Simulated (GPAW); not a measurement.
AlO:

```
Al O
1.0
     2.76919    0.00000    0.00000
     0.00000    2.76919    0.00000
     0.00000    0.00000    2.76919
Al O
1 1
Direct
  0.50000 0.50000 0.50000
  0.00000 0.00000 0.00000
```

The cell was built by a generator and needn't be a form met in nature.

| Item | Value |
| --- | --- |
| Program | GPAW 26.7.0 |
| Task | relaxation of cell and atoms |
| Functional | PBEsol |
| Potentials or basis | PAW data sets generated in the run's folder for this functional |
| Cutoff | 800 eV |
| Basis | pw |
| k mesh | 10 × 10 × 10 |
| Occupations | fermi-dirac, width 0.05 eV |
| Spin | no spin polarisation |

At the start: pressure -4.1 GPa; volume 10.62 Å³/atom.

Question: How do energy, volume and symmetry change on relaxing?

Answer: Over 3 steps the energy falls by 4.1 meV/atom and the volume is 10.29 Å³/atom (-3.1 %); space group Pm-3m (No. 221, to 0.05 Å).

Step by step:
| step | energy change (eV) | largest force (eV/Å) | pressure (GPa) | volume (Å³) |
| --- | --- | --- | --- | --- |
| 1 | 0.0000 | 0.0000 | -4.07 | 21.24 |
| 2 | -0.0028 | 0.0000 | -3.34 | 21.11 |
| 3 | -0.0082 | 0.0000 | 0.09 | 20.58 |

Final structure:
```
Al O
1.0
     2.74055    0.00000    0.00000
     0.00000    2.74055    0.00000
     0.00000    0.00000    2.74055
Al O
1 1
Cartesian
  1.3703 1.3703 1.3703
  0.0000 0.0000 0.0000
```

Caveat: the real-space grid changes only in steps as the cell moves; an odd number of electrons without spin polarisation forces a metal; a magnetic or distorted state may lie lower.

The PBEsol cell relaxation behind this (2 atoms in its input) took 25 s of wall time on one thread of Intel Xeon Platinum 8488C (Sapphire Rapids). The host was shared with other jobs, which can slow a run.
